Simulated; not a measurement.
This guess for Si3Sb2Te is about to be relaxed.

```
Si Sb Te
1.0
     4.00000    0.00000    0.00000
    -2.00000    3.46410    0.00000
     0.00000    0.00000    9.65000
Si Sb Te
3 2 1
Direct
  0.33333 0.66667 0.16000
  0.66667 0.33333 0.84000
  0.00000 0.00000 0.50000
  0.33333 0.66667 0.66000
  0.66667 0.33333 0.34000
  0.00000 0.00000 0.00000
```

These are results of an electronic-structure code, DFT PBE, scalar-relativistic, plane waves, PAW, not measurements. Cutoff 420 eV, Gaussian smearing, Γ-centred meshes. Cell and atoms relax first on a coarse mesh, the cell is then made exact in the group found at 0.06 to 0.08 Å, and last on a converged mesh; the steps can't lower the symmetry of their start. No spin polarisation.

A guess keeps its type if space group and coordination stay and the shape of the cell changes little (axis ratios within about 15 %, angles within 6°); the volume may change.

Q: Does it keep its structure type, or change into something else?

A: It keeps its type. The symmetry stays P-3m1 (No. 164). The volume per atom grows by 3.1 %, from 22.3 to 23.0 Å³. The shortest distance goes from 2.78 Å (Si–Sb and Si–Te) to 2.80 Å (Si–Sb). The ratio c/a of the conventional cell changes by a factor of 1.01. Counting neighbours within 15 % of an atom's shortest distance, the start has Sb 6, Si 6, Te 6 and the end Sb 6, Si 6, Te 6.

The zero of energy is the elements' standard structures at the same level; no fitted shifts are applied.

Q: At what energy does it end?

A: +0.28 eV/atom. A positive value: parting into the elements would lower its energy.

The last run used a 12×12×4 mesh (in the run's order of axes) for its 6-atom cell and Gaussian smearing of 0.10 eV. These runs have no spin–orbit coupling, which can matter for Sb and Te. The reference form of Te is held partly by dispersion forces, which this level lacks. A structure relaxed within its symmetry needn't be a true minimum. Another cell of the same search, in P3m1, lies 139 meV/atom lower, so this cell isn't the stable form at this level.

Cost: 3 of the runs behind this (PBE cell relaxation; inputs of 6 atoms) took 13 s to 4.2 min of wall time each, on one thread of Intel Xeon Platinum 8375C (Ice Lake). Launch command: `dft run input.yaml --threads 1 --pin off --max-ram 2560MiB --backend cpu --events-out ev --progress --plain --runs-dir out`. The hosts were shared, so the times are rough. The program was a development build.
